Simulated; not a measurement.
System: NiF₂, 6 atoms in the cell.

```
Ni F
1.0
     4.65000    0.00000    0.00000
     0.00000    4.65000    0.00000
     0.00000    0.00000    3.08400
Ni F
2 4
Direct
  0.00000 0.00000 0.00000
  0.50000 0.50000 0.50000
  0.30400 0.30400 0.00000
  0.69600 0.69600 0.00000
  0.80400 0.19600 0.50000
  0.19600 0.80400 0.50000
```

These are results of PBE+U, plane waves, PAW datasets (generated soft set 1), not measurements.

Cutoff 420 eV; k-mesh 4×4×6 Γ-centred; fixed occupations; starting moments Ni1 2, Ni2 -2 μB; U(eff) = 6 eV on Ni d (Dudarev, default projectors).

How large is the gap on this mesh, is it direct, and where do the band edges lie (fractions of the reciprocal vectors of this cell)?

4.90 eV, indirect from (0.000, 0.000, 0.000) to (-0.500, -0.500, 0.000); the smallest direct gap is 4.91 eV.

List the levels near the gap for spin up at (0.000, 0.000, 0.000), (0.000, 0.250, 0.000), (0.000, 0.250, 0.333), (0.000, -0.500, -0.500), (0.250, -0.500, -0.500), (-0.500, -0.500, 0.000), in eV from the top of the valence band (v1 is the highest filled band, c1 the lowest empty one).


```json
{"k": "(0.000, 0.000, 0.000)", "v4": "-0.88", "v3": "-0.67", "v2": "-0.58", "v1": "0.00", "c1": "5.18", "c2": "5.34", "c3": "5.48"}
{"k": "(0.000, 0.250, 0.000)", "v4": "-1.01", "v3": "-0.75", "v2": "-0.49", "v1": "-0.10", "c1": "5.31", "c2": "5.47", "c3": "5.99"}
{"k": "(0.000, 0.250, 0.333)", "v4": "-1.10", "v3": "-0.83", "v2": "-0.76", "v1": "-0.57", "c1": "5.16", "c2": "5.35", "c3": "8.47"}
{"k": "(0.000, -0.500, -0.500)", "v4": "-1.26", "v3": "-0.70", "v2": "-0.59", "v1": "-0.36", "c1": "5.18", "c2": "5.47", "c3": "11.02"}
{"k": "(0.250, -0.500, -0.500)", "v4": "-1.20", "v3": "-0.79", "v2": "-0.69", "v1": "-0.49", "c1": "5.17", "c2": "5.41", "c3": "10.69"}
{"k": "(-0.500, -0.500, 0.000)", "v4": "-1.07", "v3": "-0.82", "v2": "-0.47", "v1": "-0.01", "c1": "4.90", "c2": "5.48", "c3": "9.08"}
```

List the levels near the gap for spin down at (0.000, 0.000, 0.000), (0.000, 0.250, 0.000), (0.000, 0.250, 0.333), (0.000, -0.500, -0.500), (0.250, -0.500, -0.500), (-0.500, -0.500, 0.000), in eV from the top of the valence band (v1 is the highest filled band, c1 the lowest empty one).


| k | v4 | v3 | v2 | v1 | c1 | c2 | c3 |
| --- | --- | --- | --- | --- | --- | --- | --- |
| (0.000, 0.000, 0.000) | -0.88 | -0.67 | -0.58 | 0.00 | 5.18 | 5.34 | 5.48 |
| (0.000, 0.250, 0.000) | -1.01 | -0.75 | -0.49 | -0.10 | 5.31 | 5.47 | 5.99 |
| (0.000, 0.250, 0.333) | -1.10 | -0.83 | -0.76 | -0.57 | 5.16 | 5.35 | 8.47 |
| (0.000, -0.500, -0.500) | -1.26 | -0.70 | -0.59 | -0.36 | 5.18 | 5.47 | 11.02 |
| (0.250, -0.500, -0.500) | -1.20 | -0.79 | -0.69 | -0.49 | 5.17 | 5.41 | 10.69 |
| (-0.500, -0.500, 0.000) | -1.07 | -0.82 | -0.47 | -0.01 | 4.90 | 5.48 | 9.08 |

A gap read on the mesh is an upper bound of this method's gap, since the mesh can miss a band edge. With open shells the self-consistent state may not be the lowest one. Semilocal functionals give gaps that mostly lie well below measured ones.
